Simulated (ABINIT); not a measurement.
The system is CaS.

```
Ca S
1.0
     0.00000    3.50015    3.50015
     3.50015    0.00000    3.50015
     3.50015    3.50015    0.00000
Ca S
2 2
Cartesian
  1.7501 1.7501 1.7501
  0.0000 0.0000 0.0000
  5.2502 5.2502 5.2502
  3.5001 3.5001 3.5001
```

The cell was built by a generator and needn't be a form met in nature.

The cell isn't the ideal one: cell taken from the last step of an earlier PBE relaxation by this program, which needn't have reached its minimum.

Base run:

| Property | Result |
| --- | --- |
| Program | ABINIT 10.8.3 (patched build) |
| Functional | PBE |
| Potentials or basis | JTH PAW PBE v2.0 |
| Cutoff | 544 eV |
| k mesh | 6 × 6 × 6 |
| Occupations | fermi-dirac, width 0.05 eV |
| Spin | no spin polarisation |

Its results: band gap on the k mesh 0.74 eV, indirect (least direct gap 1.36 eV); pressure -0.1 GPa.

Q: The run is repeated on the same cell with these changes: functional from PBE to PBEsol. What comes out?

A: Band gap on the k mesh 0.69 eV, indirect (least direct gap 1.31 eV); pressure -2.7 GPa.

PBEsol binds more tightly than PBE, so the same cell stands under less pressure.

Caveats: the PAW data sets were made with another functional, which shifts forces and pressure a little (some runs).

A k mesh can miss the band edges.

Of two timed runs behind this (inputs of 4 atoms), the shorter took 36 s of wall time and the longer 2.8 min, on one thread of Arm Neoverse V1. For example: PBEsol single point, 36 s. Launch command: `abinit run.abi > log 2>&1`. The hosts were shared with other jobs, which can slow a run.
